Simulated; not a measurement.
**Ta started midway between two neighbours in cubic perovskite KTaO3, 41 atoms, charge +1**

All numbers come from an electronic-structure code (PAW, plane waves, no spin–orbit coupling) at the single k point (¼, ¼, ¼) without its symmetry partners. The atoms were relaxed with PBEsol in a fixed cell; other functionals are single points on those atoms unless said otherwise. The valence top and gap of the host come from its small cell on a dense mesh, with the band extrema sought between the mesh points, lined up by the mean potential, PBEsol gap 2.13 eV, HSE06 gap 3.59 eV. The charge correction uses an assumed dielectric constant of 200.

Cell: a = 7.971 Å, b = 7.971 Å, c = 7.971 Å, α = 90.00°, β = 90.00°, γ = 90.00°.

Nearest atoms after relaxation, from the placed atom (for vacancies from the middle of the vacant sites): O at 1.91 Å, O at 2.11 Å, O at 2.12 Å, O at 2.16 Å, O at 2.16 Å, K at 2.35 Å, Ta at 2.55 Å, Ta at 2.59 Å.

Chemical potentials μ are those of reference phases of the elements at zero temperature by the same functional (the usual solids, diamond for C, grey Sn, and the molecules H2, N2, O2, F2, Cl2, Br2 and S8).

```
functional  E(defect) − E(host) − Σ nμ + q·E_VBM (eV)  monopole (eV)  alignment (eV)  formation energy at E_F = VBM (eV)  moment (μB)                         wall time, shared host
    PBEsol                                       3.63           0.01            0.70                                4.34  0 (no spin)  48 s on 7 threads of Neoverse-V2 (relaxation)
```

**Question.** Estimate the formation energy and moment that HSE06 gives on these atoms.

**Answer.** 4.17 eV at E_F = VBM (3.48 eV before the monopole term 0.01 eV and the alignment 0.68 eV), moment 0 (no spin).

**Question.** How does the monopole term follow by hand for this cubic cell?

**Answer.** q²·α·e²/(4πε₀)/(2εL) with the Madelung constant α = 2.837 and e²/4πε₀ = 14.40 eV·Å: 1 × 2.837 × 14.40 / (2 × 200 × 7.971) = 0.01 eV.

HSE06 one-electron levels near the gap (the ten most localised at most), from the host's valence top, not corrected for the charge's images:

| level (eV) | spin | filling | atoms sharing it | element of the atom with most weight |
| --- | --- | --- | --- | --- |
| -0.30 | both | 2.00 | 14.5 | spread |
| -0.26 | both | 2.00 | 15.1 | spread |
| -0.17 | both | 2.00 | 15.7 | spread |
| 2.78 | both | 2.00 | 7.0 | Ta |
| 3.67 | both | 2.00 | 8.3 | Ta |

The charge may sit partly in a band of the host, at the cell's one k point and not at the band edge; then the formation energy is too high and the charge correction doesn't apply as it stands.

The runs had no spin polarisation though PBEsol leaves holes or close levels at the Fermi level; a state of higher spin may be lower.

All elements are taken at their own reference at once; growth conditions shift these energies, within the limits that competing phases set.

The ideal cubic host may itself distort, and that gain is in these energies.

One k point and a cell of this size can leave errors of several tenths of an eV in such numbers.
